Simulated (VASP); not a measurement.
Runs of VASP 6.6.1 on Sr2TeO. All rows change the cell; the cell of one of them follows. Symmetry: P4/mmm, No. 123, tetragonal system. The conventional cell has a = 5.032 Å, b = 5.032 Å, c = 4.585 Å, α = 90.00°, β = 90.00°, γ = 90.00°. Sr (site symmetry mmm) has 2 O at 2.52 Å as nearest neighbours. Te (site symmetry 4/mmm) is surrounded by 8 Sr at 3.40 Å. O (site symmetry 4/mmm) has 4 Sr at 2.52 Å as nearest neighbours. The cell was built by a generator and needn't be a form met in nature.

```csv
task,cell,k mesh,cutoff (eV),smearing,gap on the mesh (eV),pressure (GPa),relaxed volume (Å³/atom)
single point,"species swapped into the SrFeO2 type (P4/mmm, No. 123)",4 × 4 × 4,520,gaussian 0.1 eV,1.31,0.3,-
single point,"species swapped into the SrFeO2 type (P4/mmm, No. 123)",6 × 6 × 6,520,gaussian 0.02 eV,1.31,0.2,-
relaxation of cell and atoms,"relaxed from: species swapped into the SrFeO2 type (P4/mmm, No. 123)",6 × 6 × 6,600,gaussian 0.02 eV,1.31,0.0,29.18
relaxation of cell and atoms,"relaxed from: species swapped into the SrFeO2 type (P4/mmm, No. 123)",4 × 4 × 4,600,gaussian 0.1 eV,(a),0.0,(b)
```

Alike in all rows: level PBE; potentials or basis VASP PAW PBE potentials, release 64 (Sr_sv, Te, O); no spin polarisation.

Problem. Estimate the missing entries.

Solution. (a) 1.30; (b) 29.25.

Caveats: spin-orbit coupling is left out, which moves the levels of the heavy elements; the volume moved by over 15 % at a fixed basis, so the end points are rough (some runs).

A k mesh can miss the band edges, and the runs leave out spin-orbit coupling on Sr, Te.

Wall time of the runs with 4 atoms in the input: PBE single point (2 runs), 32 to 59 s each; PBE cell relaxation (2 runs), 1.8 to 2.2 min each. They ran on one MPI rank of Intel Xeon 6975P-C (Granite Rapids). Launch command: `mpirun -np 1 vasp_std > vasp.out`. Each time covers all that its run computed. The hosts were shared with other jobs, which can slow a run.
